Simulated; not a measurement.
# Cu started on a Ga site and Cu started on a Ga site, 5.90 Å apart on the ideal sites in spinel ZnGa2O4, 56 atoms, charge 0 (first site at 0.500, 0.500, 0.500 in fractions of the cell)

All numbers come from an electronic-structure code (PAW, plane waves, no spin–orbit coupling) at the single k point (¼, ¼, ¼) without its symmetry partners. The atoms were relaxed with PBEsol in a fixed cell; other functionals are single points on those atoms unless said otherwise. The valence top and gap of the host come from its small cell on a dense mesh, with the band extrema sought between the mesh points, lined up by the mean potential, PBEsol gap 2.50 eV, r²SCAN gap 3.20 eV.

Cell: a = 8.340 Å, b = 8.340 Å, c = 8.340 Å, α = 90.00°, β = 90.00°, γ = 90.00°.

Nearest atoms after relaxation, from the placed atom (for vacancies from the middle of the vacant sites): O at 2.00 Å, O at 2.00 Å, O at 2.00 Å, O at 2.00 Å, O at 2.00 Å, O at 2.00 Å, Ga at 2.94 Å, Ga at 2.94 Å.

Chemical potentials μ are those of reference phases of the elements at zero temperature by the same functional (the usual solids, diamond for C, grey Sn, and the molecules H2, N2, O2, F2, Cl2, Br2 and S8).

```tsv
functional	E(defect) − E(host) − Σ nμ + q·E_VBM (eV)	monopole (eV)	alignment (eV)	formation energy at E_F = VBM (eV)	moment (μB)	wall time, shared host
PBEsol	8.23	0.00	0.00	8.23	2.0	6.2 s on NVIDIA GB200 (relaxation)
r²SCAN	8.03	0.00	0.00	8.03	2.0 (absolute 3.6)	5 s on NVIDIA GB200
```

r²SCAN one-electron levels near the gap (the ten most localised at most), from the host's valence top:

| level (eV) | spin | filling | atoms sharing it | element of the atom with most weight |
| --- | --- | --- | --- | --- |
| -0.29 | up | 1.00 | 28.4 | spread |
| -0.26 | down | 1.00 | 29.0 | spread |
| 0.26 | up | 1.00 | 9.3 | Cu |
| 0.27 | up | 1.00 | 9.1 | Cu |
| 0.66 | down | 1.00 | 6.2 | Cu |
| 0.67 | up | 1.00 | 6.4 | Cu |
| 1.60 | up | 0.00 | 3.8 | Cu |
| 1.65 | down | 0.00 | 4.0 | Cu |
| 1.91 | down | 0.00 | 3.7 | Cu |
| 1.92 | down | 0.00 | 3.6 | Cu |

PBEsol tends to spread a hole over several anions where a hybrid would trap it on one, and single points on PBEsol atoms lack that distortion.

All elements are taken at their own reference at once; growth conditions shift these energies, within the limits that competing phases set.

One k point and a cell of this size can leave errors of several tenths of an eV in such numbers.
